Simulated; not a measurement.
The cell of GdN3F2 is invented: species swapped into a database cell of Er2AlCo3 (R-3m, No. 166), with F on the Er sites, Gd on the Al sites and N on the Co sites. The dimensions are guesses.

```cif
data_structure
_symmetry_space_group_name_H-M 'R-3m:H'
_symmetry_Int_Tables_number 166
_cell_length_a 4.9905
_cell_length_b 4.9905
_cell_length_c 10.8259
_cell_angle_alpha 90.000
_cell_angle_beta 90.000
_cell_angle_gamma 120.000
_cell_volume 233.49
loop_
_atom_site_label
_atom_site_type_symbol
_atom_site_symmetry_multiplicity
_atom_site_Wyckoff_symbol
_atom_site_fract_x
_atom_site_fract_y
_atom_site_fract_z
_atom_site_occupancy
Gd1 Gd 3 a 0.00000 0.00000 0.00000 1
N1 N 9 d 0.83333 0.16667 0.16667 1
F1 F 6 c 0.33333 0.66667 0.29589 1
```

The calculation used an electronic-structure code, DFT PBE, scalar-relativistic, plane waves, PAW. Cutoff 420 eV, Gaussian smearing, Γ-centred meshes. Cell and atoms relax first on a coarse mesh, the cell is then made exact in the group found at 0.06 to 0.08 Å, and last on a converged mesh; the steps can't lower the symmetry of their start. Collinear spin, starting moments Gd 7.0 μB.

A guess keeps its type if space group and coordination stay and the shape of the cell changes little (axis ratios within about 15 %, angles within 6°); the volume may change.

Question: Does it keep its structure type, or change into something else?

Answer: It doesn't keep its type. The symmetry stays R-3m (No. 166). The volume per atom shrinks by 14.8 %, from 13.0 to 11.1 Å³. The shortest distance goes from 2.31 Å (Gd–N) to 1.91 Å (N–N). The ratio c/a of the conventional cell changes by a factor of 1.89. Counting neighbours within 15 % of an atom's shortest distance, the start has F 16, Gd 6, N 8 and the end F 6, Gd 6, N 4. In detail, at the end Gd is surrounded by 6 F at 2.27 Å and 6 N at 2.84 Å; around N lie 4 N at 1.91 Å, 4 F at 2.83 Å and 2 Gd at 2.84 Å; F has 3 Gd at 2.27 Å, 3 F at 2.45 Å and 6 N at 2.83 Å.

```
CELL_PARAMETERS angstrom
1.91345 1.10473 5.22789
-1.91345 1.10473 5.22789
0.00000 -2.20946 5.22789
ATOMIC_POSITIONS crystal
Gd 0.00000 0.00000 0.00000
N 0.00000 0.50000 0.00000
N 0.50000 0.00000 0.00000
N 0.00000 0.00000 0.50000
F 0.63279 0.63279 0.63279
F 0.36721 0.36721 0.36721
```

The last run used collinear spin, a 12×12×12 mesh for its 6-atom cell and Gaussian smearing of 0.10 eV. The 4f shell of Gd is treated without a Hubbard U, which places its levels poorly. The magnetic state reached may not be the lowest. Symmetry constrained the relaxation, so the result can be a saddle point. Another cell of the same search, in Pmm2, lies 0.76 eV/atom lower, so this cell isn't the stable form at this level.

Time and hardware: 3 of the runs behind this (PBE cell relaxation; inputs of 6 atoms) took 1.9 to 29 min of wall time each, on one thread of Intel Xeon at 2.7 GHz. Launch command: `dft run input.yaml --threads 1 --pin off --max-ram 2560MiB --backend cpu --events-out ev --progress --plain --runs-dir out`. The hosts were shared, and the program was a development build.
